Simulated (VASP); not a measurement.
Runs of VASP 6.6.1 on GaAs. The structure is orthorhombic, space group Amm2 (No. 38). Conventional cell: a = 5.456 Å, b = 4.909 Å, c = 4.154 Å, α = 90.00°, β = 90.00°, γ = 90.00°. Ga (site symmetry mm2) is surrounded by 1 As at 1.84 Å. As (site symmetry mm2) is surrounded by 1 Ga at 1.84 Å. The cell was built by a generator and needn't be a form met in nature.

| level | gap on the mesh (eV) | pressure (GPa) | relaxed volume (Å³/atom) |
| --- | --- | --- | --- |
| PBE+TS | none | 0.0 | (b) |
| PBE+D3(BJ) | none | 0.0 | 31.02 |
| PBE+D4 | none | 0.0 | 30.18 |
| PBE+D2 | none | 0.0 | (a) |
| PBE+D3 | none | 0.0 | 31.68 |
| PBE | none | 0.0 | 38.04 |

Alike in all rows: task relaxation of cell and atoms; potentials or basis VASP PAW PBE potentials, release 64 (Ga_d, As); no spin polarisation; cell relaxed; k mesh 5 × 8 × 8; cutoff (eV) 600; smearing fermi-dirac 0.05 eV.

Task: Estimate the missing entries.

Result: (a) 30.09; (b) 30.68.

Caveats: atom-pairwise D2, TS and ULG terms overbind metals (some runs); the volume moved by over 15 % at a fixed basis, so the end points are rough (some runs); this functional lacks dispersion, which binds the layers, so the pressure and a relaxed spacing across them are unreliable, and here the layers came unbound (some runs).

A k mesh can miss the band edges, and the runs leave out spin-orbit coupling on As, Ga.

A gap of «none» marks a metal or a gap under the smearing width.

Time and hardware: 6 timed runs behind this (inputs of 2 atoms) took 7.1 to 9.8 min of wall time each (median 8.7 min), on one MPI rank of Intel Xeon 6975P-C (Granite Rapids). Of these: PBE+D4 cell relaxation, 7.6 min; PBE+D3(BJ) cell relaxation, 8.3 min; PBE+D2 cell relaxation, 9.1 min; PBE cell relaxation, 9.6 min; PBE+D3 cell relaxation, 9.8 min. The times give a sense of scale, and aren't a controlled comparison. The hosts were shared, so the times are rough.
